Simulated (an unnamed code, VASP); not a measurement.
# Ga6As5P in two plane-wave programs

Aim: how closely do two programs agree when they are given the same cell, functional and k mesh? The cell is taken from a series of runs on this material, whose earlier steps may have relaxed, scaled, displaced or heated it; both programs get it as it stands.

Method: plane waves, with VASP 6.6.1 beside it; PBEsol, spin-orbit coupling, in the unnamed code.

### 1. Set-up

The cell holds 12 atoms: 6 Ga, 5 As and 1 P. Its edges and angles: a = 3.979 Å, b = 3.979 Å, c = 16.830 Å, α = 90.0°, β = 90.0°, γ = 90.0°. It derives from GaAs. The structure's axis is c.

### 2. The unnamed code: single point, PBEsol, spin-orbit coupling

The unnamed code runs on its PAW fully relativistic soft_1 files.

A single point takes one fixed geometry, so differences don't come from the geometry; what else differs is listed under the comparison.

input.yaml reads:

```yaml
crystal:
  lattice:
    - [3.9792939425, 0.0, 0.0]
    - [0.0, 3.9792939425, 0.0]
    - [0.0, 0.0, 16.8298138015]
  atoms:
    - { symbol: Ga, position: [0.0, 0.0, 0.0391723872] }
    - { symbol: As, position: [0.5, 0.0, 0.1234835605] }
    - { symbol: Ga, position: [0.5, 0.5, 0.2077061762] }
    - { symbol: As, position: [0.0, 0.5, 0.2920803439] }
    - { symbol: Ga, position: [0.0, 0.0, 0.3764446862] }
    - { symbol: As, position: [0.5, 0.0, 0.460813568] }
    - { symbol: Ga, position: [0.5, 0.5, 0.5451824498] }
    - { symbol: As, position: [0.0, 0.5, 0.6295467921] }
    - { symbol: Ga, position: [0.0, 0.0, 0.7139209597] }
    - { symbol: As, position: [0.5, 0.0, 0.7981435755] }
    - { symbol: Ga, position: [0.5, 0.5, 0.8824547487] }
    - { symbol: P, position: [0.0, 0.5, 0.960813568] }
kpoints:
  mp_grid: { grid: [6, 6, 2] }
  band_path:
    path:
      - [0.0, 0.0, 0.0]
      - [0.0, 0.5, 0.0]
      - [0.5, 0.5, 0.0]
      - [0.0, 0.0, 0.5]
      - [0.0, 0.5, 0.5]
      - [0.5, 0.5, 0.5]
    npoints: 1
hamiltonian:
  xc: pbesol
  pseudopotentials: { kind: paw_fr, paw: { folder: soft_1 }, xc_functional: pbe }
scf:
  occupations: { method: fermi_dirac, width: 0.02 }
  n_extra_bands: 16
magnetization:
  noncollinear: true
  spin_orbit: true
output:
  eigenvalues: true
```

Started as:

```console
> dft run input.yaml --threads 2 --pin off --max-ram 73728MiB --backend cuda --events-out ev --progress --plain --runs-dir out --devices 1 --max-vram 13GiB
```

Numbers of over 12 decimals in the logs are rounded to 6 here.

The log of the run:

```text
scf.n_extra_bands = 16 over 158 filled bands (N_el = 158.0): the run solves 174 bands
GPUs: using 1 of 1 available (devices: 1).
Engine: dft, x86_64-unknown-linux-gnu
Pseudopotentials: kind: paw_fr
Pseudopotential: Ga, paw, valence charge 13, recommended cutoff 420 eV (normal), soft_1/Ga.paw
Pseudopotential: As, paw, valence charge 15, recommended cutoff 420 eV (normal), soft_1/As.paw
Pseudopotential: P, paw, valence charge 5, recommended cutoff 420 eV (normal), soft_1/P.paw
Functional definition: PBEsol
  exchange = pbesol_x
  correlation = pbesol_c
non-collinear run that drives no moment, with spin-orbit: no starting moment large enough to seed its density (crystal.atoms[].spin), no starting occupations that ask for one, no magnetisation constraint and no magnetic field, so the semilocal B_xc is pinned to zero
device memory: the entry about to start is reckoned to put 6.6 GiB on a device that reports 34.5 GiB free (of which the cap on the GPU budget leaves the run 13.0 GiB)
GPU FFT provider: cuFFT
GPU libraries: cuBLAS 13.8.2, cuFFT 12.4.0, cuSOLVER 12.3.4
Crystal: 12 atoms, lattice volume = 266.496 Å³
Basis set: ecut = 420 eV, 5225 PW (Γ)
Bands: 174, of which v1, the nominal top of the filled ones, is band 158 counted from 1 (157 counted from 0)
Symmetry: 8 space group operations + 8 with time reversal
Magnetic group: BNS 115.284 (UNI 944), of the structure as read, at distance tolerance 6.4e-5 Å
k-points: 20 of 72
Projection manifold: j_resolved (fully-relativistic pseudo-atomic orbitals)
Non-local potential: Ga, projectors of the file, resolved by j, l = 0: 2, l = 1: 4, l = 2: 6, l = 3: 2
Non-local potential: As, projectors of the file, resolved by j, l = 0: 2, l = 1: 4, l = 2: 6, l = 3: 2
Non-local potential: P, projectors of the file, resolved by j, l = 0: 2, l = 1: 4, l = 2: 2
PAW form: soft (Blöchl's): semilocal exchange-correlation on the pseudo side does not see the compensation charge
PAW frozen core: Ga, regenerated for the run's functional, and the local potential with it (the file was generated under x = pbe(κ = 0.804, μ = 0.219515), c = pbe(β = 0.066725))
PAW frozen core: As, regenerated for the run's functional, and the local potential with it (the file was generated under x = pbe(κ = 0.804, μ = 0.219515), c = pbe(β = 0.066725))
PAW frozen core: P, regenerated for the run's functional, and the local potential with it (the file was generated under x = pbe(κ = 0.804, μ = 0.219515), c = pbe(β = 0.066725))
PAW one-centre angular grid: Ga, 590 points (default); XC on 64 Gauss nodes
PAW one-centre angular grid: As, 590 points (default); XC on 96 Gauss nodes
PAW one-centre angular grid: P, 110 points (default); XC on 64 Gauss nodes
Initial density: superposition of atomic densities (chi_scale 0.1, normalization cell, long waves kept (reshape's long-wave potential 0.32 eV rms))
Initial wavefunctions: pseudopotential atomic-orbital guess
GPU buffer pool allocated for 87480 grid points (all kernels)
GPU transforms: local potential and band sums: pruned to the plane-wave sphere, on 27×27×120
Functional: x = pbesol(κ = 0.804, μ = 0.123457), c = pbesol(β = 0.046)
SCF iter   1: F=—  HF=-47270.230443 eV  |F-HF|=—  |Δ(HF+E_count)|=         —  Δρ=4.38e-2  dr2=4.00e0  dr2_m=0.00e0 (ungated)  ethr=3.10e-3  |M|=0.00e0 ∫|m|=0.00e0 μB  |m|>n=0.0e0 m-floor=0.0e0 τ_xc=0.0e0  β_m=0.30  ⟨swp⟩=7.1  Hψ=16759  notcnv=0  defer=2
preconditioner: auto → Resta (q_TF=auto, 2.501 Å⁻¹)  ε∞=4.1  [insulator: Δε(μ)=0.430 eV  Ē_g=13.406 eV  σ=0.020 eV  W_gap=1.00  n_scr=84 (ndim 8)  ℏωp=23.6 eV  f_vac=0.000  D(μ)=0.00/eV (n_scr^D=0)  ε∞_Penn≈4.1]
spin=Noncollinear: Resta preconditioning applied to the charge; magnetization (m_x, m_y, m_z) channels mix plain (no charge-response kernel on spin).
SCF iter   2: F=—  HF=-47269.806519 eV  |F-HF|=—  |Δ(HF+E_count)|=   4.24e-1  Δρ=3.18e-2  dr2=1.79e0  dr2_m=0.00e0 (ungated)  ethr=2.53e-3  |M|=0.00e0 ∫|m|=0.00e0 μB  |m|>n=0.0e0 m-floor=0.0e0 τ_xc=0.0e0  β_m=0.64  ⟨swp⟩=2.0  Hψ=4360  notcnv=0  defer=164
SCF iter   3: F=—  HF=-47269.410435 eV  |F-HF|=—  |Δ(HF+E_count)|=   3.96e-1  Δρ=6.59e-3  dr2=2.78e-1  dr2_m=0.00e0 (ungated)  ethr=1.13e-3  |M|=0.00e0 ∫|m|=0.00e0 μB  |m|>n=0.0e0 m-floor=0.0e0 τ_xc=0.0e0  β_m=0.65  ⟨swp⟩=2.2  Hψ=4024  notcnv=0  defer=166
SCF iter   4: F=—  HF=-47269.371334 eV  |F-HF|=—  |Δ(HF+E_count)|=   3.91e-2  Δρ=2.07e-3  dr2=1.43e-2  dr2_m=0.00e0 (ungated)  ethr=1.76e-4  |M|=0.00e0 ∫|m|=0.00e0 μB  |m|>n=0.0e0 m-floor=0.0e0 τ_xc=0.0e0  β_m=0.73  ⟨swp⟩=3.5  Hψ=5669  notcnv=0  defer=172
SCF iter   5: F=—  HF=-47269.375361 eV  |F-HF|=—  |Δ(HF+E_count)|=   4.03e-3  Δρ=8.89e-4  dr2=2.78e-3  dr2_m=0.00e0 (ungated)  ethr=9.03e-6  |M|=0.00e0 ∫|m|=0.00e0 μB  |m|>n=0.0e0 m-floor=0.0e0 τ_xc=0.0e0  β_m=0.75  ⟨swp⟩=2.2  Hψ=6405  notcnv=0  defer=172
[...]
device memory: the entry about to start is reckoned to put 3.6 GiB on a device that reports 38.9 GiB free (of which the cap on the GPU budget leaves the run 13.0 GiB)
NSCF: frozen V_eff on 6 k-points
SCF converged after 11 iterations
Magnetization: |M| = 0.0000 μB,  M = (+0.0000, +0.0000, +0.0000) μB
Absolute magnetization: 0.0000 μB (∫|m|)
  site 0: m = (+0.0000, +0.0000, +0.0000) μB, |m| = 0.0000 μB  (R = 0.98 Å)
  site 1: m = (+0.0000, +0.0000, +0.0000) μB, |m| = 0.0000 μB  (R = 1.01 Å)
  site 2: m = (+0.0000, +0.0000, +0.0000) μB, |m| = 0.0000 μB  (R = 1.01 Å)
  site 3: m = (+0.0000, +0.0000, +0.0000) μB, |m| = 0.0000 μB  (R = 1.01 Å)
  site 4: m = (+0.0000, +0.0000, +0.0000) μB, |m| = 0.0000 μB  (R = 1.01 Å)
  site 5: m = (+0.0000, +0.0000, +0.0000) μB, |m| = 0.0000 μB  (R = 1.01 Å)
  site 6: m = (+0.0000, +0.0000, +0.0000) μB, |m| = 0.0000 μB  (R = 1.01 Å)
  site 7: m = (+0.0000, +0.0000, +0.0000) μB, |m| = 0.0000 μB  (R = 1.01 Å)
  site 8: m = (+0.0000, +0.0000, +0.0000) μB, |m| = 0.0000 μB  (R = 1.01 Å)
  site 9: m = (+0.0000, +0.0000, +0.0000) μB, |m| = 0.0000 μB  (R = 1.01 Å)
  site 10: m = (+0.0000, +0.0000, +0.0000) μB, |m| = 0.0000 μB  (R = 0.98 Å)
  site 11: m = (+0.0000, +0.0000, +0.0000) μB, |m| = 0.0000 μB  (R = 0.98 Å)
Free energy (F): -47269.377057 eV
Harris-Foulkes:  -47269.377057 eV  (|F-HF|=1.26e-8)
Internal energy: -47269.377057 eV  (E = F + TS)
E sigma→0 (E₀):  -47269.377057 eV
Entropy (-TS):   -0.000000 eV (-0.000 meV/atom)
Fermi energy:    8.044457 eV
--- Per-component energies (eV) ---
  E_band       = -1680.823536
  E_kinetic    = 1230.031829
  E_local      = -20862.642726  (includes V_loc(G=0)·N_el)
  E_nonlocal   = -2476.757498
  E_hartree    = 12107.638961
  E_xc         = -799.563660
  E_vxc        = -766.765902  (∫ρ·V_xc dr)
  E_paw        = -22115.523298  (= ΣΔE_a)
  E_vpaw       = -3019.969860  (= ΣTr[D̂ρ^β])
  E_aug_tail   = -0.001288  (compensation charges beyond the density's cutoff)
  E_ewald      = -14362.648658
  E_core_change = 10.089280  (= ΣΔE_core)
  E_smearing   = -0.000000  (= −TS)
  E_closure    = 0.000000  (closes the sum)
  Σ components = -47269.377057   (vs F -47269.377057, Δ=0.00e0)
--- Band table (eV; the first three rows and the last of 20) ---
  k-point 0: bands = [... 154 lower, 7.7675, 7.7675, 7.7771, 7.7771, 8.3022, 8.3022, 8.9687, 8.9687, ... 12 higher]
  k-point 1: bands = [... 154 lower, 7.3470, 7.3470, 7.4935, 7.4935, 8.9002, 8.9002, 8.9714, 8.9714, ... 12 higher]
  k-point 2: bands = [... 154 lower, 6.9511, 6.9849, 7.5737, 7.5750, 9.2511, 9.2514, 9.5954, 9.6184, ... 12 higher]
  k-point 19: bands = [... 154 lower, 4.8095, 4.8095, 4.8358, 4.8358, 9.4426, 9.4426, 9.5726, 9.5726, ... 12 higher]
```

Wall time 7.9 s (1 × NVIDIA H100 80GB HBM3 (shared by up to 6 runs) with 2 threads of AMD EPYC 7R13 (Zen 3), shared host); peak memory 1.2 GiB.

Reading the cycles: dr2 is the Hartree energy of the density residual (eV), the measure of convergence; HF is the Harris–Foulkes estimate of the energy, which meets the free energy F at convergence.

(Continued in part 2 of 2.)

[Lines on the potential files, build, host, timing and source positions are cut from VASP's logs without a mark.]

[Logs are printed without paths, hosts, clocks, repeated set-up lines and the standing remarks that a program may print on its own settings, such as how far it seeks lower states.]

[Hosts, paths, dates, database ids (printed as entryN), source tags and the programs' standing remarks are cut or masked in the printed files.]

[VASP runs that did not converge can be left out without a line of their own.]
